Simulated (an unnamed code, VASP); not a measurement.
# Ni: VASP beside the unnamed code

```
CELL_PARAMETERS angstrom
0.00000 1.75573 1.75573
1.75573 0.00000 1.75573
1.75573 1.75573 0.00000
ATOMIC_POSITIONS crystal
Ni 0.50000 0.50000 0.50000
```

Alike in both runs: functional PBE; k mesh 26 × 26 × 26; occupations gaussian, width 0.1 eV; no spin polarisation.

The unnamed code relaxed the structure, and its values are those at the end. VASP's run is a single point on that final structure, the one shown.

|  | VASP | unnamed code |
| --- | --- | --- |
| version | VASP 6.6.1 | unnamed code |
| potentials or method | VASP PAW PBE potentials, release 64 (Ni) | scalar-relativistic, plane waves, PAW |
| plane-wave cutoff (eV) | 520 | 420 |
| valence electrons in the cell | 10 | 18 |

```csv
,VASP,unnamed code,unnamed code less VASP
gap on the k mesh at the Fermi level (eV),none,none,-
pressure (GPa),0.0,0.0,0.00
```

A gap of «none» marks a metal or a gap that the smearing closes. The two sets of potentials don't hold the same shells in valence.

Caveats: the run has no spin polarisation. Spin polarisation is off, so any magnetic state and its effect on volume and gap are missing.
